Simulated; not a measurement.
## N started in the widest void in cubic perovskite BaTiO3, 41 atoms, charge −1

All numbers come from an electronic-structure code (PAW, plane waves, no spin–orbit coupling) at the single k point (¼, ¼, ¼) without its symmetry partners. The atoms were relaxed with PBEsol in a fixed cell; other functionals are single points on those atoms unless said otherwise. The valence top and gap of the host come from its small cell on a dense mesh, with the band extrema sought between the mesh points, lined up by the mean potential, PBEsol gap 1.81 eV, HSE06 gap 3.27 eV. The charge correction uses an assumed dielectric constant of 300.

Cell: a = 7.940 Å, b = 7.940 Å, c = 7.940 Å, α = 90.00°, β = 90.00°, γ = 90.00°.

Nearest atoms after relaxation, from the placed atom (for vacancies from the middle of the vacant sites): O at 1.38 Å, Ti at 1.95 Å, Ti at 2.14 Å, O at 2.52 Å, Ba at 2.60 Å, Ba at 2.62 Å, O at 2.77 Å, O at 2.81 Å.

Chemical potentials μ are those of reference phases of the elements at zero temperature by the same functional (the usual solids, diamond for C, grey Sn, and the molecules H2, N2, O2, F2, Cl2, Br2 and S8).

| functional | E(defect) − E(host) − Σ nμ + q·E_VBM (eV) | monopole (eV) | alignment (eV) | formation energy at E_F = VBM (eV) | moment (μB) | wall time, shared host |
| --- | --- | --- | --- | --- | --- | --- |
| PBEsol | 6.16 | 0.01 | 0.02 | 6.19 | 0 (no spin) | 100 s on 7 threads of Neoverse-V2 (relaxation) |
| HSE06 | 7.78 | 0.01 | 0.03 | 7.82 | 0 (no spin) | 100 s on 7 threads of Neoverse-V2 |

Q: How does the monopole term follow by hand for this cubic cell?

A: q²·α·e²/(4πε₀)/(2εL) with the Madelung constant α = 2.837 and e²/4πε₀ = 14.40 eV·Å: 1 × 2.837 × 14.40 / (2 × 300 × 7.940) = 0.01 eV.

HSE06 one-electron levels near the gap (the ten most localised at most), from the host's valence top, not corrected for the charge's images:

```tsv
level (eV)	spin	filling	atoms sharing it	element of the atom with most weight
-0.30	both	2.00	15.9	spread
-0.26	both	2.00	19.9	spread
-0.15	both	2.00	18.4	spread
-0.12	both	2.00	17.9	spread
-0.07	both	2.00	15.9	spread
0.11	both	2.00	8.4	O
0.78	both	2.00	6.8	N
1.74	both	2.00	3.8	N
```

All elements are taken at their own reference at once; growth conditions shift these energies, within the limits that competing phases set.

The ideal cubic host may itself distort, and that gain is in these energies.

One k point and a cell of this size can leave errors of several tenths of an eV in such numbers.
